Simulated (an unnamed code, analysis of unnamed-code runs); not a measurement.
## Reproducing a measured local vibrational mode: Ga-H pair in Si

Aim: the local vibrational mode of the Ga-H pair in Si, to be set beside the measurement. Set-up: PBE, 64-site cell, PBE lattice, 420 eV, k: the single point 1/4 1/4 1/4, anharmonic cut along the mode. The model is a cell of 64 host atoms with Ga put on another atom's site and H put in between. The frequencies come from force constants among the defect atom and its neighbours, with the masses of the isotopes named.

**The experiment.** Si-H stretch, 1H: 2171 cm⁻¹, by IR absorption (quoted in “Local vibrational modes of impurities in silicon”, 2008, M.D. McCluskey, quoting earlier work (1987)). The calculation is set beside it at the end.

Main program and level: unnamed code; plane-wave PAW DFT, PBE; relaxation of all atoms of a defect supercell.

### 1. The starting structure

The cell holds 65 atoms: 63 Si, 1 Ga and 1 H. Cell: a = 10.940 Å, b = 10.940 Å, c = 10.940 Å, α = 90.0°, β = 90.0°, γ = 90.0°. It derives from Si (space group Fd-3m). Nearest the centre at fractional (0.346, 0.346, 0.346): H65 at 0.55 Å, Ga8 at 1.00 Å, Si4 at 2.06 Å, Si49 at 2.61 Å, Si42 at 2.61 Å, Si27 at 2.61 Å, Si5 at 3.43 Å, Si7 at 3.43 Å.

The host's primitive cell comes from a first run (plane-wave PAW DFT, PBE; relaxation of the host's cell and atoms): vectors of 3.868, 3.868 and 3.868 Å. That is 20.46 Å³ an atom, 2.2 % over the diffraction cell's volume. The supercell is built on it.

### 2. Relaxation, charge 0

Every later number rests on the structure around the defect, so the atoms are relaxed at the host's lattice first.

The input, relax/input.yaml:

```yaml
relax:
  f_tol: 0.01
  max_steps: 80
  random_displacement: { amplitude: 0.02, seed: 166 }
crystal:
  lattice:
    - [10.93956648, 0.0, 0.0]
    - [0.0, 10.93956648, 0.0]
    - [0.0, 0.0, 10.93956648]
  atoms:
    - { symbol: Si, position: [0.0, 0.0, 0.25] }
    - { symbol: Si, position: [0.0, 0.25, 0.0] }
    - { symbol: Si, position: [0.25, 0.0, 0.0] }
    - { symbol: Si, position: [0.236809349, 0.236809349, 0.236809349] }
    - { symbol: Si, position: [0.125, 0.125, 0.375] }
    - { symbol: Si, position: [0.125, 0.375, 0.125] }
    - { symbol: Si, position: [0.375, 0.125, 0.125] }
    - { symbol: Ga, position: [0.398748656, 0.398748656, 0.398748656] }
    - { symbol: Si, position: [0.0, 0.0, 0.75] }
    - { symbol: Si, position: [0.0, 0.25, 0.5] }
    - { symbol: Si, position: [0.25, 0.0, 0.5] }
    - { symbol: Si, position: [0.25, 0.25, 0.75] }
    - { symbol: Si, position: [0.125, 0.125, 0.875] }
    - { symbol: Si, position: [0.125, 0.375, 0.625] }
    - { symbol: Si, position: [0.375, 0.125, 0.625] }
    - { symbol: Si, position: [0.375, 0.375, 0.875] }
    - { symbol: Si, position: [0.0, 0.5, 0.25] }
    - { symbol: Si, position: [0.0, 0.75, 0.0] }
    - { symbol: Si, position: [0.25, 0.5, 0.0] }
    - { symbol: Si, position: [0.25, 0.75, 0.25] }
    - { symbol: Si, position: [0.125, 0.625, 0.375] }
    - { symbol: Si, position: [0.125, 0.875, 0.125] }
    - { symbol: Si, position: [0.375, 0.625, 0.125] }
    - { symbol: Si, position: [0.375, 0.875, 0.375] }
    - { symbol: Si, position: [0.0, 0.5, 0.75] }
    - { symbol: Si, position: [0.0, 0.75, 0.5] }
    - { symbol: Si, position: [0.25, 0.5, 0.5] }
    - { symbol: Si, position: [0.25, 0.75, 0.75] }
    - { symbol: Si, position: [0.125, 0.625, 0.875] }
    - { symbol: Si, position: [0.125, 0.875, 0.625] }
    - { symbol: Si, position: [0.375, 0.625, 0.625] }
    - { symbol: Si, position: [0.375, 0.875, 0.875] }
    - { symbol: Si, position: [0.5, 0.0, 0.25] }
    - { symbol: Si, position: [0.5, 0.25, 0.0] }
    - { symbol: Si, position: [0.75, 0.0, 0.0] }
    - { symbol: Si, position: [0.75, 0.25, 0.25] }
    - { symbol: Si, position: [0.625, 0.125, 0.375] }
    - { symbol: Si, position: [0.625, 0.375, 0.125] }
    - { symbol: Si, position: [0.875, 0.125, 0.125] }
    - { symbol: Si, position: [0.875, 0.375, 0.375] }
    - { symbol: Si, position: [0.5, 0.0, 0.75] }
    - { symbol: Si, position: [0.5, 0.25, 0.5] }
    - { symbol: Si, position: [0.75, 0.0, 0.5] }
    - { symbol: Si, position: [0.75, 0.25, 0.75] }
    - { symbol: Si, position: [0.625, 0.125, 0.875] }
    - { symbol: Si, position: [0.625, 0.375, 0.625] }
    - { symbol: Si, position: [0.875, 0.125, 0.625] }
    - { symbol: Si, position: [0.875, 0.375, 0.875] }
    - { symbol: Si, position: [0.5, 0.5, 0.25] }
    - { symbol: Si, position: [0.5, 0.75, 0.0] }
    - { symbol: Si, position: [0.75, 0.5, 0.0] }
    - { symbol: Si, position: [0.75, 0.75, 0.25] }
    - { symbol: Si, position: [0.625, 0.625, 0.375] }
    - { symbol: Si, position: [0.625, 0.875, 0.125] }
    - { symbol: Si, position: [0.875, 0.625, 0.125] }
    - { symbol: Si, position: [0.875, 0.875, 0.375] }
    - { symbol: Si, position: [0.5, 0.5, 0.75] }
    - { symbol: Si, position: [0.5, 0.75, 0.5] }
    - { symbol: Si, position: [0.75, 0.5, 0.5] }
    - { symbol: Si, position: [0.75, 0.75, 0.75] }
    - { symbol: Si, position: [0.625, 0.625, 0.875] }
    - { symbol: Si, position: [0.625, 0.875, 0.625] }
    - { symbol: Si, position: [0.875, 0.625, 0.625] }
    - { symbol: Si, position: [0.875, 0.875, 0.875] }
    - { symbol: H, position: [0.316442, 0.316442, 0.316442] }
basis:
  ecutwfc: 420
  xc_grid: 2
hamiltonian:
  xc: pbe
kpoints:
  mp_grid: { grid: [1, 1, 1], shift: [0.25, 0.25, 0.25] }
scf:
  occupations: { method: fermi_dirac, width: 0.01 }
  max_iter: 120
output:
  forces: true
checkpoint:
  write: "../relax.run"
  compress: false
  write_wavefunctions: true
  write_every: 100000
```

The run is started by

```bash
$ dft run input.yaml --threads 2 --pin off --max-ram 4710MiB --backend cpu --events-out ev --progress --plain --runs-dir out
```

Numbers of over 12 decimals in the logs are rounded to 6 here.

The log of the run:

```text
[... repeated set-up lines and file paths are left out, and long positions are rounded to six places ...]
Engine: dft, aarch64-unknown-linux-gnu
Pseudopotentials: kind: paw
Pseudopotential: Si, paw, valence charge 4, recommended cutoff 420 eV (normal), Si.paw
Pseudopotential: Ga, paw, valence charge 13, recommended cutoff 420 eV (normal), Ga.paw
Pseudopotential: H, paw, valence charge 1, recommended cutoff 420 eV (normal), H.paw
Functional definition: PBE
  parameter kappa = 0.804
  parameter beta = 0.066725
  exchange = pbe_x(kappa = kappa, mu = beta*pi^2/3)
  correlation = pbe_c(beta = beta)
Crystal: 65 atoms, lattice volume = 1309.183 Å³
Basis set: ecut = 420 eV, 25677 PW (Γ), exchange–correlation on 150×150×150 points (8 copies of the dense FFT grid, shifted against one another)
Bands: 198, of which v1, the nominal top of the filled ones, is band 133 counted from 1 (132 counted from 0)
Symmetry: 1 space group operations
k-points: 1
Non-local potential: Si, projectors of the file, l = 0: 2, l = 1: 2, l = 2: 2
Non-local potential: Ga, projectors of the file, l = 0: 2, l = 1: 2, l = 2: 3, l = 3: 1
Non-local potential: H, projectors of the file, l = 0: 2, l = 1: 1
PAW form: soft (Blöchl's): semilocal exchange-correlation on the pseudo side does not see the compensation charge
PAW one-centre angular grid: Si, 110 points (default); XC on 64 Gauss nodes
PAW one-centre angular grid: Ga, 590 points (default); XC on 64 Gauss nodes
PAW one-centre angular grid: H, 110 points (default); XC on 64 Gauss nodes
Initial density: superposition of atomic densities (neutral atoms: chi_scale 0, normalization atom), corrected by the library's trained network
Initial wavefunctions: pseudopotential atomic-orbital guess
Functional: x = pbe(κ = 0.804, μ = 0.219515), c = pbe(β = 0.066725)
SCF iter   1: F=—  HF=-43853.163997 eV  |F-HF|=—  |Δ(HF+E_count)|=         —  Δρ=2.78e-3  dr2=1.03e-1  ethr=1.77e-3  ⟨swp⟩=6.0  Hψ=902  notcnv=0  defer=40
preconditioner: auto → Resta (q_TF=auto, 2.092 Å⁻¹)  ε∞=5.2  [insulator: Δε(μ)=1.083 eV  Ē_g=8.179 eV  σ=0.010 eV  W_gap=1.00  n_scr=202 (ndim 8)  ℏωp=16.7 eV  f_vac=0.000  D(μ)=0.00/eV (n_scr^D=0)  ε∞_Penn≈5.2]
SCF iter   2: F=—  HF=-43853.161585 eV  |F-HF|=—  |Δ(HF+E_count)|=   2.41e-3  Δρ=1.58e-3  dr2=2.76e-2  ethr=3.89e-5  ⟨swp⟩=2.0  Hψ=360  notcnv=0  defer=58
SCF iter   3: F=—  HF=-43853.161733 eV  |F-HF|=—  |Δ(HF+E_count)|=   1.48e-4  Δρ=2.60e-4  dr2=1.71e-3  ethr=1.04e-5  ⟨swp⟩=2.0  Hψ=147  notcnv=0  defer=58
SCF iter   4: F=—  HF=-43853.161085 eV  |F-HF|=—  |Δ(HF+E_count)|=   6.49e-4  Δρ=6.81e-5  dr2=8.23e-5  ethr=6.42e-7  ⟨swp⟩=2.0  Hψ=273  notcnv=0  defer=58
SCF iter   5: F=—  HF=-43853.161144 eV  |F-HF|=—  |Δ(HF+E_count)|=   5.91e-5  Δρ=3.42e-5  dr2=1.67e-5  ethr=3.09e-8  ⟨swp⟩=2.0  Hψ=273  notcnv=0  defer=58
SCF iter   6: F=—  HF=-43853.161141 eV  |F-HF|=—  |Δ(HF+E_count)|=   2.34e-6  Δρ=1.52e-5  dr2=2.49e-6  ethr=9.40e-10  ⟨swp⟩=3.0  Hψ=741  notcnv=0
SCF iter   7: F=-43853.161140 eV  HF=-43853.161140 eV  |F-HF|=2.41e-7  |Δ(HF+E_count)|=   1.07e-6  Δρ=4.18e-6  dr2=1.88e-7  ethr=9.38e-10  ⟨swp⟩=4.0  Hψ=601  notcnv=0
SCF 1 converged in 7 iterations: F = -43853.161140 eV  dr2 = 1.88e-7
  greatest PAW one-centre occupation: 0.994 electrons in one spin orbital (limit 2), on the Ga atom at site 7 (counted from 0), in its partial waves of l = 2
relax step   1: F+E_penalty+E_count = -43853.16114046 eV  Δ(F+E_penalty+E_count) = +0.000e0 eV  max|allowed force component| = 9.811e-1 eV/Å  Δτ_max = 0.0000 Å  (7 SCF iters, dr2 threshold 2.50e-6 eV, accepted)
[... the SCF cycles and remarks between the steps are left out from here to the last step ...]
relax step   2: F+E_penalty+E_count = -43853.67759203 eV  Δ(F+E_penalty+E_count) = -5.165e-1 eV  max|allowed force component| = 3.850e-1 eV/Å  Δτ_max = 0.1159 Å  (5 SCF iters, dr2 threshold 6.02e-5 eV, accepted)
relax step   3: F+E_penalty+E_count = -43853.72757648 eV  Δ(F+E_penalty+E_count) = -4.998e-2 eV  max|allowed force component| = 7.737e-2 eV/Å  Δτ_max = 0.0587 Å  (5 SCF iters, dr2 threshold 9.26e-6 eV, accepted)
relax step   4: F+E_penalty+E_count = -43853.72971169 eV  Δ(F+E_penalty+E_count) = -2.135e-3 eV  max|allowed force component| = 2.396e-2 eV/Å  Δτ_max = 0.0145 Å  (5 SCF iters, dr2 threshold 3.74e-7 eV, accepted)
relax step   5: F+E_penalty+E_count = -43853.72987749 eV  Δ(F+E_penalty+E_count) = -1.658e-4 eV  max|allowed force component| = 4.555e-3 eV/Å  Δτ_max = 0.0038 Å  (4 SCF iters, accepted)
relax step   6: F+E_penalty+E_count = -43853.72990446 eV  Δ(F+E_penalty+E_count) = -2.697e-5 eV  max|allowed force component| = 5.236e-3 eV/Å  Δτ_max = 0.0026 Å  (4 SCF iters, accepted)
relax step   7: F+E_penalty+E_count = -43853.72994948 eV  Δ(F+E_penalty+E_count) = -4.502e-5 eV  max|allowed force component| = 6.715e-3 eV/Å  Δτ_max = 0.0081 Å  (4 SCF iters, accepted)
relax step   8: F+E_penalty+E_count = -43853.73004554 eV  Δ(F+E_penalty+E_count) = -9.606e-5 eV  max|allowed force component| = 7.341e-2 eV/Å  Δτ_max = 0.1960 Å  (7 SCF iters, accepted)
relax step   9: F+E_penalty+E_count = -43853.73133239 eV  Δ(F+E_penalty+E_count) = -1.287e-3 eV  max|allowed force component| = 3.705e-2 eV/Å  Δτ_max = 0.0700 Å  (4 SCF iters, dr2 threshold 5.39e-6 eV, accepted)
relax step  10: F+E_penalty+E_count = -43853.73402774 eV  Δ(F+E_penalty+E_count) = -2.695e-3 eV  max|allowed force component| = 3.697e-2 eV/Å  Δτ_max = 0.0900 Å  (6 SCF iters, dr2 threshold 3.50e-7 eV, accepted)
relax step  11: F+E_penalty+E_count = -43853.73643183 eV  Δ(F+E_penalty+E_count) = -2.404e-3 eV  max|allowed force component| = 1.192e-1 eV/Å  Δτ_max = 0.1950 Å  (7 SCF iters, dr2 threshold 3.48e-7 eV, accepted)
relax step  12: F+E_penalty+E_count = -43853.73836107 eV  Δ(F+E_penalty+E_count) = -1.929e-3 eV  max|allowed force component| = 3.899e-2 eV/Å  Δτ_max = 0.0312 Å  (3 SCF iters, dr2 threshold 1.41e-5 eV, accepted)
relax step  13: F+E_penalty+E_count = -43853.73889583 eV  Δ(F+E_penalty+E_count) = -5.348e-4 eV  max|allowed force component| = 2.070e-2 eV/Å  Δτ_max = 0.0374 Å  (6 SCF iters, dr2 threshold 1.63e-7 eV, accepted)
SCF iter   1: F=—  HF=-43853.740072 eV  |F-HF|=—  |Δ(HF+E_count)|=         —  Δρ=3.61e-4  dr2=1.01e-3  ethr=3.54e-6  ⟨swp⟩=6.0  Hψ=558  notcnv=0  defer=58
SCF iter   2: F=—  HF=-43853.739971 eV  |F-HF|=—  |Δ(HF+E_count)|=   1.01e-4  Δρ=1.97e-4  dr2=3.03e-4  ethr=3.79e-7  ⟨swp⟩=1.0  Hψ=228  notcnv=0  defer=58
SCF iter   3: F=—  HF=-43853.739900 eV  |F-HF|=—  |Δ(HF+E_count)|=   7.14e-5  Δρ=1.10e-5  dr2=1.84e-6  ethr=1.14e-7  ⟨swp⟩=2.0  Hψ=239  notcnv=0  defer=58
SCF iter   4: F=—  HF=-43853.739205 eV  |F-HF|=—  |Δ(HF+E_count)|=   6.95e-4  Δρ=6.46e-6  dr2=5.14e-7  ethr=3.76e-11  ⟨swp⟩=6.0  Hψ=741  notcnv=0
SCF iter   5: F=-43853.739205 eV  HF=-43853.739205 eV  |F-HF|=1.89e-10  |Δ(HF+E_count)|=   1.22e-7  Δρ=2.22e-6  dr2=8.63e-8  ethr=3.76e-11  ⟨swp⟩=3.0  Hψ=741  notcnv=0
SCF 14 converged in 5 iterations: F = -43853.739205 eV  dr2 = 8.63e-8
relax step  14: F+E_penalty+E_count = -43853.73920458 eV  Δ(F+E_penalty+E_count) = -3.088e-4 eV  max|allowed force component| = 5.485e-3 eV/Å  Δτ_max = 0.0266 Å  (5 SCF iters, accepted)
NSCF: frozen V_eff on 1 k-points
the band table was solved once a step of the walk had ended and its energy, with any forces and stress, was formed, with the checks that follow a solve (979 applications of the Hamiltonian). They found nothing against the state; [...]
SCF converged after 5 iterations
Free energy (F): -43853.739205 eV
Harris-Foulkes:  -43853.739205 eV  (|F-HF|=1.89e-10)
Internal energy: -43853.739205 eV  (E = F + TS)
E sigma→0 (E₀):  -43853.739205 eV
Fermi energy:    6.367282 eV
--- Per-component energies (eV) ---
  E_band       = 183.260943
  E_kinetic    = 2661.935750
  E_local      = -4609.824543  (includes V_loc(G=0)·N_el)
  E_nonlocal   = 2056.524238
  E_hartree    = 1822.922348
  E_xc         = -3550.641486
  E_vxc        = -3008.713702  (∫ρ·V_xc dr)
  E_paw        = -34291.412379  (= ΣΔE_a)
  E_vpaw       = -562.509483  (= ΣTr[D̂ρ^β])
  E_aug_tail   = -0.000997  (compensation charges beyond the density's cutoff)
  E_ewald      = -7943.242135
  E_smearing   = -0.000000  (= −TS)
  E_closure    = 0.000000  (closes the sum)
  Σ components = -43853.739205   (vs F -43853.739205, Δ=0.00e0)
--- Forces (eV/Å), atoms counted from 1 ---
  atom   1  Si     0.00043281     0.00164792    -0.00332006
  atom   2  Si     0.00067370     0.00012553    -0.00014229
  [... 1 atom left out ...]
  atom   4  Si     0.00162309     0.00292814     0.00243142
  atom   5  Si     0.00164746     0.00050104     0.00318026
  atom   6  Si    -0.00020086    -0.00341727    -0.00292569
  atom   7  Si     0.00019256     0.00121104    -0.00006176
  atom   8  Ga    -0.00106511    -0.00223680    -0.00017908
  [... 18 atoms left out ...]
  atom  27  Si    -0.00385073    -0.00011260     0.00089151
  [... 10 atoms left out ...]
  atom  38  Si    -0.00222697    -0.00368970     0.00456437
  [... 3 atoms left out ...]
  atom  42  Si     0.00001928    -0.00384339     0.00041089
  [... 6 atoms left out ...]
  atom  49  Si     0.00070647     0.00075509    -0.00227556
  [... 15 atoms left out ...]
  atom  65  H     -0.00261680     0.00062374    -0.00153235
  max |Σ_I F_I| component: 3.75e-5 eV/Å
--- Band table (eV) ---
  k-point 0: bands = ["-8.4417", "-8.3132", "-8.3110", "-8.2437", [... 190 left out ...] "10.1957", "10.2260", "10.2354", "10.3193"]
--- Relaxed structure (14 steps of the walk, 14 accepted, 0 SCFs on fresh bases) ---
  F+E_penalty+E_count = -43853.73920458 eV   max|allowed force component| = 5.485e-3 eV/Å
  atoms:
    - { symbol: Si, position: [0.000630, 0.001018, 0.250561] }
    - { symbol: Si, position: [-0.003735, 0.248878, -0.002683] }
    [... 1 atom left out ...]
    - { symbol: Si, position: [0.233633, 0.233891, 0.232327] }
    - { symbol: Si, position: [0.123854, 0.124193, 0.379500] }
    - { symbol: Si, position: [0.118806, 0.375430, 0.119888] }
    - { symbol: Si, position: [0.374670, 0.118743, 0.119447] }
    - { symbol: Ga, position: [0.396954, 0.397584, 0.401847] }
    [... 18 atoms left out ...]
    - { symbol: Si, position: [0.242772, 0.505333, 0.506164] }
    [... 10 atoms left out ...]
    - { symbol: Si, position: [0.625122, 0.376066, 0.126084] }
    [... 3 atoms left out ...]
    - { symbol: Si, position: [0.505038, 0.243586, 0.506393] }
    [... 6 atoms left out ...]
    - { symbol: Si, position: [0.506731, 0.507178, 0.249071] }
    [... 15 atoms left out ...]
    - { symbol: H, position: [0.329358, 0.325762, 0.278425] }
```

Run time: 3.2 min. Hardware: 2 threads of Arm Neoverse V2, shared host; peak memory 1.7 GiB; 6.3 min of CPU time.

Relaxation path:

| step | energy less that of the first step (eV) | largest force component (eV/Å) |
| --- | --- | --- |
| 1 | 0.0000 | 0.9811 |
| 2 | -0.5165 | 0.3850 |
| 3 | -0.5664 | 0.0774 |
| 4 | -0.5686 | 0.0240 |
| 5 | -0.5687 | 0.0046 |
| 6 | -0.5688 | 0.0052 |
| 7 | -0.5688 | 0.0067 |
| 8 | -0.5689 | 0.0734 |
| 9 | -0.5702 | 0.0371 |
| 10 | -0.5729 | 0.0370 |
| 11 | -0.5753 | 0.1192 |
| 12 | -0.5772 | 0.0390 |
| 13 | -0.5778 | 0.0207 |
| 14 | -0.5781 | 0.0055 |

The atoms that moved most (Å, from the sites as typed, ahead of the random displacement, the mean shift of all atoms taken out):

| atom | dx | dy | dz | length |
| --- | --- | --- | --- | --- |
| H65 | 0.143 | 0.100 | -0.418 | 0.453 |
| Si27 | -0.077 | 0.057 | 0.066 | 0.116 |
| Si42 | 0.057 | -0.072 | 0.068 | 0.114 |
| Si49 | 0.076 | 0.077 | -0.012 | 0.108 |
| Si7 | -0.002 | -0.070 | -0.062 | 0.094 |
| Si6 | -0.066 | 0.003 | -0.058 | 0.087 |
| Si4 | -0.033 | -0.034 | -0.051 | 0.069 |
| Si53 | 0.048 | 0.048 | 0.005 | 0.068 |

The atoms nearest to the centre after the run:

| atom | distance (Å) |
| --- | --- |
| H65 | 0.788 |
| Ga8 | 1.006 |
| Si4 | 2.130 |
| Si49 | 2.709 |
| Si42 | 2.716 |
| Si27 | 2.720 |
| Si5 | 3.450 |
| Si6 | 3.517 |
| Si7 | 3.520 |

Neighbours of the added atoms: H65: Si4 1.54, Ga8 1.73, Si49 2.79 Å.

Read from the output:

- free energy: -43853.7392 eV

The relaxation ends 8.9 meV an atom lower than the displaced start, with a largest force component of 0.0055 eV/Å.

(Part 1 of 2 ends here.)

[Logs are printed without paths, hosts, clocks, repeated set-up lines and the standing remarks that a program may print on its own settings, such as how far it seeks lower states.]

[Hosts, paths, dates, database ids (printed as entryN), source tags and the programs' standing remarks are cut or masked in the printed files.]

[For some hosts the program warned that the k-mesh of the response run may be too coarse for force constants and the static dielectric constant; such warnings are not shown here.]
